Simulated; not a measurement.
# LaTiO3 (perovskite): equation of state

One table from this session's results is given with a row withheld; the runs are named, their logs left out.

Method: DFT PBE+U (U_eff = 3 eV on Ti 3d), scalar-relativistic, plane waves, PAW.

1 further run of the same task is left out (it didn't finish).

### Starting point

Symmetry: Pm-3m, No. 221, cubic system. Conventional cell: a = 3.994 Å, b = 3.994 Å, c = 3.994 Å, α = 90.00°, β = 90.00°, γ = 90.00°. Around La (site symmetry m-3m) lie 12 O at 2.82 Å. Ti (site symmetry m-3m) is surrounded by 6 O at 2.00 Å. O (site symmetry 4/mmm) has 2 Ti at 2.00 Å and 4 La at 2.82 Å as nearest neighbours.

Structure file:

```xyz
5
Lattice="3.9944 0.0000 0.0000 0.0000 3.9944 0.0000 0.0000 0.0000 3.9944" Properties=species:S:1:pos:R:3 pbc="T T T"
La    0.0000    0.0000    0.0000
Ti    1.9972    1.9972    1.9972
O     0.0000    1.9972    1.9972
O     1.9972    1.9972    0.0000
O     1.9972    0.0000    1.9972
```

This cell comes from an earlier session at PBE+U (U_eff = 3 eV on Ti 3d): 12.746 Å³/atom at -0.14 GPa, on a 6×6×6 mesh.

Volume factors to run: 0.980, 1.020, 0.960, 1.040, 1.070, 1.100, 0.945.

Set-up of the first run:

Input file input.yaml:

```yaml
crystal:
  lattice:
    - [3.9675615394, 0.0, 0.0]
    - [0.0, 3.9675615394, 0.0]
    - [0.0, 0.0, 3.9675615394]
  atoms:
    - { symbol: La, position: [0.0, 0.0, 0.0] }
    - { symbol: Ti, position: [0.5, 0.5, 0.5], spin: 0.66 }
    - { symbol: O, position: [0.0, 0.5, 0.5] }
    - { symbol: O, position: [0.5, 0.5, 0.0] }
    - { symbol: O, position: [0.5, 0.0, 0.5] }
basis:
  ecutwfc: 420
  ecutrho_ratio: 4
kpoints:
  mp_grid: { grid: [6, 6, 6] }
hamiltonian:
  xc: pbe
  hubbard:
    sites:
      - { species: Ti, l: d, u_eff: 3.0, starting_ns: start.occupation_matrices }
    ns_hold: { iters: 6 }
scf:
  occupations: { method: gaussian, width: 0.05 }
  lower_state_search: "off"
output:
  forces: true
  stress: true
  eigenvalues: true
  populations: true
  hubbard: { sites: [{ species: La, l: f }, { species: Ti, l: d }] }
magnetization:
  spin_polarized: true
```

The open shells start from the occupation matrices of the run at the neighbouring geometry (file start.occupation_matrices).

On the command line:

```bash
$ dft run input.yaml --threads 4 --pin off --max-ram 8192MiB --backend cpu --events-out ev --progress --plain --runs-dir out
```

Among the steps run: At 0.980 of the relaxed volume; At 1.020 of the relaxed volume; Volume × 0.960; At 1.040 of the relaxed volume; Volume × 1.070; At 1.100 of the relaxed volume; Scaling the volume by 0.945.

One of the session's tables, all rows but one given; the rest of the session is left out.

| volume (Å³/atom) | energy (meV/atom) | pressure (GPa) | moment of atom 2 (μB) |
| --- | --- | --- | --- |
| 12.045 | 17.05 | 8.61 | 0.52 |
| 12.236 | 8.52 | 5.69 | 0.55 |
| 12.491 | ? | ? | ? |
| 12.746 | 0.00 | -0.14 | 0.60 |
| 13.001 | 2.44 | -2.96 | 0.61 |
| 13.256 | 9.23 | -5.66 | 0.63 |
| 13.638 | 27.18 | -9.29 | 0.64 |
| 14.021 | 53.10 | -12.40 | 0.66 |

**Question.** Estimate the row for volume (Å³/atom) = 12.491.

Worked estimate for «energy (meV/atom)». A straight line through the neighbours (12.236, 8.52) and (12.746, 0.00) gives 8.52 + (0.00 − 8.52) × (12.491 − 12.236) / (12.746 − 12.236) = 4.26; a parabola fitted to 4 rows on both sides gives 1.90.

The run gave: energy (meV/atom): 2.28; pressure (GPa): 3.01; moment of atom 2 (μB): 0.58. In «energy (meV/atom)» the line misses by +1.98 and the parabola by -0.38.

volume (Å³/atom), energy (meV/atom) and a bar:
```
    12.04       17.1 ##########
    12.24        8.5 #####
    12.49        2.3 #
    12.75        0.0 
    13.00        2.4 #
    13.26        9.2 #####
    13.64       27.2 ###############
    14.02       53.1 ##############################
```

Caveats from the session: Warnings in the runs' records: filled band counts differ across k points, symmetry narrowed by occupation matrices, stability check not made, specified occupation not kept.

Run times: 8 of the runs behind this (inputs of 5 atoms) took 19 to 60 s of wall time each (median 27 s), on 4 threads of AMD EPYC (Zen 3). The hosts were shared with other jobs. The program was a development build.
